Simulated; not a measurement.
The calculation used DFT PBE, scalar-relativistic, plane waves, PAW. Settings: cutoff 420 eV, Γ-centred meshes spaced at most about 0.3 Å⁻¹ (2π included), Gaussian smearing. No spin polarisation.

All energies are static (0 K, no zero-point motion). Both are relaxed sheets, periodic along a and b.

Two forms of SiSe2 were relaxed alike.

A. Layer group pmmm (No. 37), a = 7.919 Å, b = 3.328 Å, γ = 90.0°, thickness 0.00 Å between the outermost nuclei. Si at height 0.00 Å has 4 Se at 2.35 Å; Se at height 0.00 Å has 2 Si at 2.35 Å.

B. Layer group p-3m1 (No. 72), a = 3.508 Å, b = 3.508 Å, γ = 120.0°, thickness 2.87 Å between the outermost nuclei. Si at height 1.44 Å has 6 Se at 2.48 Å; Se at height 2.87 Å has 3 Si at 2.48 Å.

Question: Which is lower in energy, and by how much?

Answer: B is lower, by 0.37 eV/atom. A has layer group pmmm (No. 37), 8.8 Å²/atom and a gap of 0.54 eV on its mesh; B has layer group p-3m1 (No. 72), 3.6 Å²/atom and a gap of 0.49 eV. Counting Se atoms around Si (those within 1.25 times the shortest such distance or 1.15 times the sum of covalent radii), A has Si 4 and B has Si 6. Both come from invented guesses. Checks on B: no imaginary mode at Γ (other wave vectors untested).

Weakly bound directions are ill-defined at this level, which has no dispersion term (pmmm), and this can change margins and order among such cells. Kohn–Sham gaps at this level usually fall short of measured ones. Cells relaxed within their symmetry can be saddle points.
